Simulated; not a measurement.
**How far is this Zn₂Cd₃O₅ from the hull?**

Computed with an electronic-structure code, DFT PBE, scalar-relativistic, plane waves, PAW. All cells share a 420 eV cutoff and Γ-centred k meshes spaced at most about 0.3 Å⁻¹ (about 0.25 or finer for metals, 2π included). No spin polarisation.

The zero of energy is the elements' standard structures at the same level (O₂ as a molecule); no fitted shifts are applied.

All energies are static (0 K, no zero-point motion).

The competitors are the elements and 7 reference phases of this chemical system (from databases or known types: CdO, CdO2, Zn3Cd, Zn5O12, ZnCdO2, ZnO, ZnO2), relaxed at the same level; other known phases may be missing.

The candidate was reached from: Zn and Cd ordered on rock salt sites.

```cif
data_structure
_symmetry_space_group_name_H-M 'I4/mmm'
_symmetry_Int_Tables_number 139
_cell_length_a 3.2845
_cell_length_b 3.2845
_cell_length_c 22.8748
_cell_angle_alpha 90.000
_cell_angle_beta 90.000
_cell_angle_gamma 90.000
_cell_volume 246.77
loop_
_atom_site_label
_atom_site_type_symbol
_atom_site_symmetry_multiplicity
_atom_site_Wyckoff_symbol
_atom_site_fract_x
_atom_site_fract_y
_atom_site_fract_z
_atom_site_occupancy
Zn1 Zn 4 e 0.50000 0.50000 0.09786 1
Cd1 Cd 2 a 0.00000 0.00000 0.00000 1
Cd2 Cd 4 e 0.00000 0.00000 0.19801 1
O1 O 4 e 0.00000 0.00000 0.09875 1
O2 O 4 e 0.50000 0.50000 0.19289 1
O3 O 2 b 0.50000 0.50000 0.00000 1
```

The lowest competing mixture at this composition:

| phase | space group | source | share of atoms | ΔE_f (eV/atom) |
| --- | --- | --- | --- | --- |
| CdO | Fm-3m (No. 225) | textbook type | 0.6000 | -1.010 |
| ZnO | P6_3mc (No. 186) | COD | 0.4000 | -1.424 |

Problem. What are the hull's energy here, the candidate's formation energy and its margin?

Solution. The hull lies at -1.176 eV/atom, the weighted sum of the last column. The candidate has -1.040 eV/atom, which is 136 meV/atom above it. The candidate matches no cell in the subsets of the Crystallography Open Database and the Materials Project at hand. It is metastable at best. Shaken at random and relaxed again it fell by 26 meV/atom, so it probably isn't a firm minimum.
